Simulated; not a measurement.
# As2Se: from a guess to a relaxed structure

Level of theory: DFT PBE, scalar-relativistic, plane waves, PAW. Cutoff 420 eV, Gaussian smearing, Γ-centred meshes. Cell and atoms relax first on a coarse mesh, the cell is then made exact in the group found at 0.06 to 0.08 Å, and last on a converged mesh; the steps can't lower the symmetry of their start. No spin polarisation.

The guess for As2Se was proposed by analogy with related compounds (P-3m1, No. 164). Its size is a guess.

```
CELL_PARAMETERS angstrom
3.85000 0.00000 0.00000
-1.92500 3.33420 0.00000
0.00000 0.00000 16.90000
ATOMIC_POSITIONS crystal
As 0.00000 0.00000 0.65500
As 0.66667 0.33333 0.57000
As 0.00000 0.00000 0.34500
As 0.33333 0.66667 0.43000
As 0.66667 0.33333 0.88500
As 0.33333 0.66667 0.11500
Se 0.33333 0.66667 0.79500
Se 0.66667 0.33333 0.20500
Se 0.00000 0.00000 0.00000
```

Formation energies are uncorrected and refer to the elements' standard structures at the same level.

Q: Where does the relaxation end?

A: The symmetry stays P-3m1 (No. 164). The volume per atom stays near 24.1 Å³. The shortest distance goes from 2.65 Å (As–As) to 2.55 Å (As–As). Conventional cell: a = 3.786 Å, c = 17.473 Å. As on its first site has 3 As at 2.55 Å; around As on its second site lie 3 As at 2.55 Å; around As on its third site lie 3 Se at 2.63 Å and 3 Se at 2.81 Å; Se on a site of symmetry 3m has 3 As at 2.63 Å; around Se on a site of symmetry -3m lie 6 As at 2.81 Å.

```
As Se
1.0
     3.78571    0.00000    0.00000
    -1.89286    3.27852    0.00000
     0.00000    0.00000   17.47344
As Se
6 3
Direct
  0.00000 0.00000 0.64217
  0.66667 0.33333 0.56685
  0.00000 0.00000 0.35783
  0.33333 0.66667 0.43315
  0.66667 0.33333 0.89890
  0.33333 0.66667 0.10110
  0.33333 0.66667 0.81468
  0.66667 0.33333 0.18532
  0.00000 0.00000 0.00000
```

Q: How does it come out in energy, and is it a metal?

A: The formation energy is −0.06 eV/atom and the gap on the 12×12×4 mesh of the 9-atom cell is 0 eV (the bands overlap slightly).

Whether it is stable depends on the other phases of the system, which aren't compared here.

The last run used Gaussian smearing of 0.01 eV. No dispersion correction is applied, so the spacing and binding between layers, chains or molecules are poorly described. The zero gap may come from the functional, which often closes small gaps, or the cell may be a true semimetal. The reference forms of As and Se are held partly by dispersion forces, which this level lacks. A later test with randomly moved atoms came back to the same energy, though modes that don't fit the test's cell weren't probed.

Cost: of two of the runs behind this (PBE cell relaxation; inputs of 9 atoms), the shorter took 58 s of wall time and the longer 13 min, on one thread of Intel Xeon at 2.5 GHz (Skylake/Cascade Lake). Launch command: `dft run input.yaml --threads 1 --pin off --max-ram 2560MiB --backend cpu --events-out ev --progress --plain --runs-dir out`. The hosts were shared, so the times are rough. The program was a development build.
